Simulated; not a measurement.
All numbers below come from DFT PBE, scalar-relativistic, plane waves, PAW. Cutoff 420 eV, Γ-centred 12×12×4 mesh (12-atom cell), Gaussian smearing of 0.10 eV, no spin polarisation.

The zero of energy is the elements' standard structures at the same level (N₂ as a molecule); no fitted shifts are applied.

Question: Suggest a trial structure for a hexagonal metal with formula Zr₅TiN₆, with a formation energy near −1.64 eV/atom and about 12 Å³ per atom, in a cell of 12 atoms. Its symmetry should be P-6m2 (No. 187).

Answer: Zr₅TiN₆, space group P-6m2 (No. 187). Around Zr on a site of symmetry 3m lie 6 N at 2.28–2.29 Å, 9 Zr at 3.16–3.31 Å and 3 Ti at 3.20 Å; around Zr on a site of symmetry -6m2 lie 6 N at 2.29 Å and 12 Zr at 3.16–3.31 Å; Ti is surrounded by 6 N at 2.21 Å, 6 Ti at 3.16 Å and 6 Zr at 3.20 Å; N on its first site has 3 Ti at 2.21 Å, 3 Zr at 2.28 Å, 1 N at 2.52 Å and 1 N at 2.76 Å; 3 more sites not described.

Space group P-6m2 (No. 187). a = 3.155 Å, b = 3.155 Å, c = 16.318 Å, α = 90.00°, β = 90.00°, γ = 120.00°
| atom | site | symmetry | x | y | z |
| --- | --- | --- | --- | --- | --- |
| Zr | 2h | 3m. | 0.3333 | 0.6667 | 0.6610 |
| Zr | 1c | -6m2 | 0.3333 | 0.6667 | 0.0000 |
| Zr | 2i | 3m. | 0.6667 | 0.3333 | 0.8305 |
| Ti | 1f | -6m2 | 0.6667 | 0.3333 | 0.5000 |
| N | 2g | 3m. | 0.0000 | 0.0000 | 0.5772 |
| N | 2g | 3m. | 0.0000 | 0.0000 | 0.9154 |
| N | 2g | 3m. | 0.0000 | 0.0000 | 0.2539 |

| Quantity | Value |
| --- | --- |
| Volume per atom | 11.72 Å³ |
| Density | 6.94 g/cm³ |
| Formation energy | −1.64 eV/atom |
| Gap on the 12×12×4 mesh of the 12-atom cell | 0 eV (a metal) |

The cell was found from a structure generator's guess, not taken from experiment. The answer needn't be unique; the calculation gave this one.

Symmetry constrained the relaxation, so the result can be a saddle point.

Wall-clock times with 12 atoms in the input, where recorded: PBE single point, 8.5 s; PBE cell relaxation (2 runs), 25 to 40 s each. They ran on 4 threads of Intel Xeon at 2.6 GHz (Ice Lake). Launch command: `dft run input.yaml --threads 4 --pin off --max-ram 8192MiB --backend cpu --events-out ev --progress --plain --runs-dir out`. This isn't a like-for-like benchmark. The hosts were shared, so the times are rough. The program was a development build.
